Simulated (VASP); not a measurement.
# CCl₂: screened Coulomb integrals of an active space by constrained RPA

CCl₂, molecule in box, 3 atoms in the cell. PBE, constrained RPA for the effective Coulomb interaction; PAW potentials Cl_GW, C_GW (PBE set).

Room added around the molecule (Å): 8; Target states: HOMO-1 to LUMO+1; Empty bands asked for: 266; Cutoff of the response function (eV): 80.

## Input

INCAR.step1:
```
ALGO = Normal ; EDIFF = 1E-7
ENCUT = 420 ; GGA = PE
ISMEAR = -1 ; LASPH = True
LCHARG = False ; LWAVE = True
NELM = 150 ; PREC = Accurate
SIGMA = 0.02
```

INCAR.step2, as INCAR.step1 but for:
```
- NELM = 150
+ LOPTICS = True
+ NBANDS = 275
+ NELM = 40
+ NELMIN = 12
```

INCAR.step3:
```
SYSTEM = CCl2
ENCUT = 420
PREC = Accurate
ISMEAR = -1
SIGMA = 0.02
LASPH = .TRUE.
GGA = PE
ALGO = CRPA
NBANDS = 276
ENCUTGW = 80
PRECFOCK = Fast
LOCALIZED_BASIS = BLOCH
LWAVE = .FALSE.
LCHARG = .FALSE.
NCRPA_BANDS = 8 9 10 11
NTARGET_STATES = 8 9 10 11
```

KPOINTS:
```
k-points
0
Gamma
  1 1 1
```

POSCAR:
```
CCl2
1.0
   10.2400000000      0.0000000000      0.0000000000
    0.0000000000      9.5000000000      0.0000000000
    0.0000000000      0.0000000000      9.1000000000
Cl C
2 1
Direct
    0.6094628900      0.4480000000      0.5603736300
    0.3905371100      0.5789263200      0.4396263700
    0.4660742100      0.4210736800      0.4687142900
```

Commands (each step's output is kept before the next begins):
```
cat potpaw_PBE.64/Cl_GW/POTCAR potpaw_PBE.64/C_GW/POTCAR > POTCAR
cp INCAR.step1 INCAR
mpirun -np 4 vasp_std > vasp.out
cp INCAR.step2 INCAR
mpirun -np 4 vasp_std > vasp.out
cp INCAR.step3 INCAR
mpirun -np 4 vasp_std > vasp.out
```

## Result

- Screened Coulomb integral, mean over all pairs of target states (eV): 7.16
- Bare Coulomb integral, mean over all pairs (eV): 9.09
- Screened exchange between different states, mean (eV): 0.33
- Bare exchange between different states, mean (eV): 0.53

Target levels:

| Band | Energy (eV) | Occupation |
|---|---|---|
| 8 | -7.55 | 1.00 |
| 9 | -5.69 | 1.00 |
| 10 | -3.88 | 0.00 |
| 11 | -0.78 | 0.00 |

Screened density-density integrals (eV):

| Band | 8 | 9 | 10 | 11 |
|---|---|---|---|---|
| 8 | 7.99 | 6.84 | 6.85 | 6.87 |
| 9 | 6.84 | 8.27 | 7.42 | 6.62 |
| 10 | 6.85 | 7.42 | 8.19 | 6.91 |
| 11 | 6.87 | 6.62 | 6.91 | 7.11 |

Screened exchange integrals (eV):

| Band | 8 | 9 | 10 | 11 |
|---|---|---|---|---|
| 8 | 7.99 | 0.36 | 0.11 | 0.31 |
| 9 | 0.36 | 8.27 | 0.58 | 0.28 |
| 10 | 0.11 | 0.58 | 8.19 | 0.33 |
| 11 | 0.31 | 0.28 | 0.33 | 7.11 |

Bare density-density integrals (eV):

| Band | 8 | 9 | 10 | 11 |
|---|---|---|---|---|
| 8 | 10.21 | 7.97 | 7.96 | 8.24 |
| 9 | 7.97 | 11.27 | 10.31 | 8.42 |
| 10 | 7.96 | 10.31 | 11.45 | 8.95 |
| 11 | 8.24 | 8.42 | 8.95 | 8.76 |

VASP 6.6.1 took 50 s on 4 cores (Intel Xeon 6975P-C (Granite Rapids)), a shared host.
